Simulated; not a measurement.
All numbers below come from DFT PBE, scalar-relativistic, plane waves, PAW. Cutoff 420 eV, Γ-centred meshes of about 0.25 Å⁻¹ or finer for metals and 0.3 Å⁻¹ for insulators (2π included), Gaussian smearing. No spin polarisation.

All energies are static (0 K, no zero-point motion).

Two relaxed structures of NaSi2P3:

A.

```cif
data_structure
_symmetry_space_group_name_H-M 'I-4m2'
_symmetry_Int_Tables_number 119
_cell_length_a 3.6620
_cell_length_b 3.6620
_cell_length_c 19.3424
_cell_angle_alpha 90.000
_cell_angle_beta 90.000
_cell_angle_gamma 90.000
_cell_volume 259.39
loop_
_atom_site_label
_atom_site_type_symbol
_atom_site_symmetry_multiplicity
_atom_site_Wyckoff_symbol
_atom_site_fract_x
_atom_site_fract_y
_atom_site_fract_z
_atom_site_occupancy
Na1 Na 2 a 0.00000 0.00000 0.00000 1
Si1 Si 4 e 0.00000 0.00000 0.32418 1
P1 P 2 d 0.50000 0.00000 0.25000 1
P2 P 4 f 0.00000 0.50000 0.11085 1
```

B.

```cif
data_structure
_symmetry_space_group_name_H-M 'P-3m1'
_symmetry_Int_Tables_number 164
_cell_length_a 3.4839
_cell_length_b 3.4839
_cell_length_c 9.9938
_cell_angle_alpha 90.000
_cell_angle_beta 90.000
_cell_angle_gamma 120.000
_cell_volume 105.05
loop_
_atom_site_label
_atom_site_type_symbol
_atom_site_symmetry_multiplicity
_atom_site_Wyckoff_symbol
_atom_site_fract_x
_atom_site_fract_y
_atom_site_fract_z
_atom_site_occupancy
Na1 Na 1 a 0.00000 0.00000 0.00000 1
Si1 Si 2 d 0.33333 0.66667 0.65925 1
P1 P 2 d 0.33333 0.66667 0.22267 1
P2 P 1 b 0.00000 0.00000 0.50000 1
```

Question: Which form is favoured at zero pressure, and by what margin per atom?

Answer: A is lower, by 24 meV/atom. A has space group I-4m2 (No. 119), 21.6 Å³/atom and no gap on its mesh; B has space group P-3m1 (No. 164), 17.5 Å³/atom and no gap. Counting P atoms around Na and Si (those within 1.25 times the shortest such distance or 1.15 times the sum of covalent radii; a plus sign parts nearer from farther groups), A has Na 4, Si 4 and B has Na 6, Si 3+3. The lower one is the more open, so pressure narrows the difference. In A, Na has 4 P at 2.82 Å; Si is surrounded by 4 P at 2.22–2.33 Å; P on a site of symmetry -4m2 has 4 Si at 2.33 Å; 1 more site not described. In B, Na is surrounded by 6 P at 3.00 Å; around Si lie 3 P at 2.33 Å and 3 P at 2.56 Å; P on a site of symmetry 3m is surrounded by 3 Si at 2.33 Å and 3 Na at 3.00 Å; 1 more site not described. Both come from trial cells of a structure search.

The k mesh leaves some 4 meV/atom of noise in the energy of each metallic cell. The zero gap of I-4m2 may come from the functional, which often closes small gaps. With atoms moved at random, B went lower on a coarse mesh, which no converged run confirmed. With atoms moved at random, A came back.

Wall-clock times, where recorded: PBE cell relaxation (2 runs, 6 atoms), 38 s to 2.1 min each on one thread; PBE phonon run, 9.2 min on 3 threads. They ran on Intel Xeon 6975P-C (Granite Rapids). Launch command of the longest: `dft run input.yaml --threads 3 --pin off --max-ram 7680MiB --backend cpu --events-out ev --progress --plain --runs-dir out`. This isn't a like-for-like benchmark. The hosts were shared, so the times are rough. The program was a development build.
